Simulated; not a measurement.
**BiClO: single run**

Run with:

```bash
dft run input.yaml --threads 1 --pin off --max-ram 2560MiB --backend cpu --events-out ev --progress --plain --runs-dir out
```

The input file (plane waves):

```yaml
crystal:
  lattice:
    - [3.744789, 0.069925, 0.031192]
    - [0.069925, 3.874214, 0.144531]
    - [0.059013, 0.273445, 7.170529]
  atoms:
    - { symbol: O, position: [0.245657, 0.239835, 0.175501] }
    - { symbol: Bi, position: [0.752588, 0.745605, 0.824267] }
    - { symbol: Bi, position: [0.257949, 0.758867, 0.003445] }
    - { symbol: O, position: [0.762237, 0.252493, 0.993877] }
    - { symbol: Cl, position: [0.255594, 0.260119, 0.638447] }
    - { symbol: Cl, position: [0.752938, 0.777927, 0.350432] }
kpoints:
  mp_grid: { grid: [5, 5, 3], shift: [0.5, 0.0, 0.0] }
magnetization:
  noncollinear: true
  spin_orbit: true
scf:
  occupations: { method: tetrahedron_uncorrected }
hamiltonian:
  pseudopotentials: { kind: paw_fr }
  xc: r2scan
total_charge: -1
basis:
  ecutwfc: 500
output:
  forces: true
  stress: true
  eigenvalues: true
```

Origin of the cell: a cell with a point defect, so it need not be a known compound.

Output (shortened):

```
SCF iter   1: F=—  HF=-28037.037953 eV  Δρ=8.63e-2  dr2=1.44e1  dr2_τ=1.05e-1  dr2_m=0.00e0 (ungated)  |M|=0.00e0 ∫|m|=0.00e0 μB  defer=143
SCF iter   2: F=—  HF=-28035.968712 eV  Δρ=3.31e-2  dr2=2.11e0  dr2_τ=7.63e-2  dr2_m=0.00e0 (ungated)  |M|=0.00e0 ∫|m|=0.00e0 μB  defer=288
SCF iter   3: F=—  HF=-28035.884671 eV  Δρ=2.21e-2  dr2=1.27e0  dr2_τ=4.62e-3  dr2_m=0.00e0 (ungated)  |M|=0.00e0 ∫|m|=0.00e0 μB  defer=294
SCF iter   4: F=—  HF=-28035.761644 eV  Δρ=6.07e-3  dr2=1.07e-1  dr2_τ=7.08e-4  dr2_m=0.00e0 (ungated)  |M|=0.00e0 ∫|m|=0.00e0 μB  defer=294
SCF iter   5: F=—  HF=-28035.753239 eV  Δρ=4.18e-3  dr2=4.53e-2  dr2_τ=6.77e-4  dr2_m=0.00e0 (ungated)  |M|=0.00e0 ∫|m|=0.00e0 μB  defer=300
SCF iter   6: F=—  HF=-28035.748588 eV  Δρ=2.06e-3  dr2=9.07e-3  dr2_τ=1.19e-4  dr2_m=0.00e0 (ungated)  |M|=0.00e0 ∫|m|=0.00e0 μB  defer=300
SCF iter   7: F=—  HF=-28035.748198 eV  Δρ=1.15e-3  dr2=2.71e-3  dr2_τ=2.76e-5  dr2_m=0.00e0 (ungated)  |M|=0.00e0 ∫|m|=0.00e0 μB  defer=300
SCF iter   8: F=—  HF=-28035.748124 eV  Δρ=2.89e-4  dr2=1.56e-4  dr2_τ=5.57e-7  dr2_m=0.00e0 (ungated)  |M|=0.00e0 ∫|m|=0.00e0 μB  defer=300
SCF iter   9: F=—  HF=-28035.748147 eV  Δρ=9.69e-5  dr2=1.42e-5  dr2_τ=8.55e-8  dr2_m=0.00e0 (ungated)  |M|=0.00e0 ∫|m|=0.00e0 μB  defer=300
SCF iter  10: F=—  HF=-28035.748271 eV  Δρ=3.50e-5  dr2=1.57e-6  dr2_τ=2.76e-8  dr2_m=0.00e0 (ungated)  |M|=0.00e0 ∫|m|=0.00e0 μB  defer=300
SCF iter  11: F=—  HF=-28035.748265 eV  Δρ=3.24e-5  dr2=1.45e-6  dr2_τ=2.53e-8  dr2_m=0.00e0 (ungated)  |M|=0.00e0 ∫|m|=0.00e0 μB  defer=300
SCF iter  12: F=—  HF=-28035.748269 eV  Δρ=8.26e-6  dr2=1.05e-7  dr2_τ=4.83e-9  dr2_m=0.00e0 (ungated)  |M|=0.00e0 ∫|m|=0.00e0 μB  defer=300
SCF iter  13: F=-28035.748269 eV  HF=-28035.748269 eV  Δρ=4.91e-6  dr2=3.92e-8  dr2_τ=8.27e-10  dr2_m=0.00e0 (ungated)  |M|=0.00e0 ∫|m|=0.00e0 μB
SCF 1 converged in 13 iterations: F = -28035.748269 eV  dr2 = 3.92e-8
SCF converged after 13 iterations
Magnetization: |M| = 0.0000 μB,  M = (+0.0000, +0.0000, +0.0000) μB
Absolute magnetization: 0.0000 μB (∫|m|)
  site 0: m = (+0.0000, +0.0000, +0.0000) μB, |m| = 0.0000 μB  (R = 0.93 Å)
  site 1: m = (+0.0000, +0.0000, +0.0000) μB, |m| = 0.0000 μB  (R = 0.90 Å)
  site 2: m = (+0.0000, +0.0000, +0.0000) μB, |m| = 0.0000 μB  (R = 0.92 Å)
  site 3: m = (+0.0000, +0.0000, +0.0000) μB, |m| = 0.0000 μB  (R = 0.90 Å)
  site 4: m = (+0.0000, +0.0000, +0.0000) μB, |m| = 0.0000 μB  (R = 1.21 Å)
  site 5: m = (+0.0000, +0.0000, +0.0000) μB, |m| = 0.0000 μB  (R = 1.16 Å)
Free energy (F): -28035.748269 eV
Harris-Foulkes:  -28035.748269 eV  (|F-HF|=2.27e-8)
Internal energy: -28035.738176 eV  (E = F + TS)
E sigma→0 (E₀):  -28035.748269 eV
Entropy (-TS):   -0.010093 eV (-1.682 meV/atom)
Fermi energy:    9.645154 eV
--- Per-component energies (eV) ---
  E_band       = -210.326006
  E_kinetic    = 1315.248263
  E_local      = -5249.613563  (includes V_loc(G=0)·N_el)
  E_nonlocal   = 1287.501559
  E_hartree    = 1930.099287
  E_xc         = -655.605209
  E_vxc        = -819.200989  (∫ρ·V_xc dr)
  E_paw        = -22962.913012  (= ΣΔE_a)
  E_vpaw       = -654.369847  (= ΣTr[D̂ρ^β])
  E_aug_tail   = 0.001567  (compensation charges beyond the density's cutoff)
  E_vtau       = 49.913305  (kinetic-family band-sum trace: ∫τ·v_τ [+ j·A + Jᵃ·Aᵃ] dr)
  E_ewald      = -3701.819911
  E_core_change = 1.362843  (= ΣΔE_core)
  E_smearing   = -0.010093  (= −TS)
  E_deformation_potential = -16.052781  (in the stress; not in F)
  Σ components = -28035.748269   (vs F -28035.748269, Δ=0.00e0)
--- Forces (eV/Å), atoms counted from 1 ---
  atom   1  O      0.170228     0.206346    -0.263475
  atom   2  Bi     3.028583    -1.140630   -16.092449
  atom   3  Bi    -2.980716     1.211507    19.013980
  atom   4  O     -0.241447    -0.137911    -2.030714
  atom   5  Cl     0.025587     0.202288    -0.507192
  atom   6  Cl    -0.002238    -0.341606    -0.120097
  max |Σ_I F_I| component: 5.35e-5 eV/Å
--- Stress (GPa, compression-positive) ---
       89.801730       0.141570      -5.320413
        0.141570       2.520610      -0.237914
       -5.320413      -0.237913      36.042591
  P = ⅓ Tr σ = 42.7883 GPa (427.883 kbar)
```

Caveats: charged cell with a uniform background, whose pressure depends on convention; no moments, though an odd count or open d shells may carry them; the given cell is far from equilibrium, with atoms too close or a volume far off; the k mesh is coarse if the cell is a metal.

It ran for 6.6 min on 1 thread of Arm Neoverse N1, on a shared host, peak memory 1.2 GiB, from the program's own first density.
